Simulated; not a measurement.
The calculation used DFT PBE, scalar-relativistic, plane waves, PAW. All cells share a 420 eV cutoff and Γ-centred k meshes spaced about 0.3 Å⁻¹ or finer (0.25 for metals, 2π included). Collinear spin where magnetic atoms keep a moment.

These relaxed cells of GeIrPt6 all derive from the fcc lattice, more or less distorted, and differ in how Ge, Ir and Pt are arranged on its sites.

Cell 1. (no moments)

```
CELL_PARAMETERS angstrom
0.00000 3.95556 3.95556
3.95556 0.00000 3.95556
3.95556 3.95556 0.00000
ATOMIC_POSITIONS crystal
Ge 0.00000 0.00000 0.00000
Ir 0.50000 0.50000 0.50000
Pt 0.50000 0.00000 0.00000
Pt 0.00000 0.50000 0.00000
Pt 0.00000 0.00000 0.50000
Pt 0.50000 0.50000 0.00000
Pt 0.00000 0.50000 0.50000
Pt 0.50000 0.00000 0.50000
```

Cell 2. (no moments)

```
CELL_PARAMETERS angstrom
3.93214 0.00000 0.00000
0.00000 3.93214 0.00000
0.00000 0.00000 8.00095
ATOMIC_POSITIONS crystal
Ge 0.50000 0.50000 0.50000
Ir 0.00000 0.00000 0.00000
Pt 0.50000 0.50000 0.00000
Pt 0.00000 0.00000 0.50000
Pt 0.00000 0.50000 0.24985
Pt 0.50000 0.00000 0.75015
Pt 0.50000 0.00000 0.24985
Pt 0.00000 0.50000 0.75015
```

Cell 3. (no moments)

```
CELL_PARAMETERS angstrom
3.97830 0.00000 0.00000
0.00000 3.97830 0.00000
0.00000 0.00000 7.82338
ATOMIC_POSITIONS crystal
Ge 0.00000 0.00000 0.00000
Ir 0.00000 0.00000 0.50000
Pt 0.50000 0.50000 0.00000
Pt 0.50000 0.50000 0.50000
Pt 0.00000 0.50000 0.75171
Pt 0.50000 0.00000 0.75171
Pt 0.00000 0.50000 0.24829
Pt 0.50000 0.00000 0.24829
```

Question: Rank the orderings by energy per atom.

Answer: Cell 1 (Fm-3m) is lowest; cell 2 (P4/mmm) lies 63 meV/atom higher and cell 3 (P4/mmm) lies 90 meV/atom higher. Cell 1, 15.5 Å³/atom, no gap on its mesh: around Ge lie 12 Pt at 2.80 Å; around Ir lie 12 Pt at 2.80 Å; around Pt lie 2 Ge at 2.80 Å, 2 Ir at 2.80 Å and 8 Pt at 2.80 Å. Cell 2, 15.5 Å³/atom, no gap on its mesh: Ge has 12 Pt at 2.78–2.81 Å; Ir has 12 Pt at 2.78–2.80 Å; Pt on a site of symmetry 4/mmm is surrounded by 4 Ir at 2.78 Å and 8 Pt at 2.80 Å; around Pt on a second site of symmetry 4/mmm lie 4 Ge at 2.78 Å and 8 Pt at 2.81 Å; 1 more site not described. Cell 3, 15.5 Å³/atom, no gap on its mesh: Ge is surrounded by 12 Pt at 2.78–2.81 Å; Ir has 12 Pt at 2.80–2.81 Å; Pt on a site of symmetry 4/mmm has 8 Pt at 2.78 Å and 4 Ge at 2.81 Å; around Pt on a second site of symmetry 4/mmm lie 8 Pt at 2.80 Å and 4 Ir at 2.81 Å; 1 more site not described.

For metals, differences of a few meV/atom aren't resolved. Spin–orbit coupling, which can matter for Ir and Pt, is left out. Trial moments fell under 0.15 μB along the way in P4/mmm; another start might hold them. With atoms moved at random, cell 1 came back. Cell 2 and cell 3 had no clear such test and can be saddle points. Other orderings may lie lower. Some candidate types were left out of the draw beforehand, so a known form may be missing.

Wall time of the runs, where recorded: PBE single point (2 runs, 8 atoms), 31 to 47 s each on one thread; PBE cell relaxation (3 runs, 8 atoms), 74 s to 8.7 min each on one thread; PBE phonon run, 31 min on 3 threads. They ran on Arm Neoverse V1. Launch command of the longest: `dft run input.yaml --threads 3 --pin off --max-ram 7680MiB --backend cpu --events-out ev --progress --plain --runs-dir out`. The times give a sense of scale, and aren't a controlled comparison. The hosts were shared, and the program was a development build.
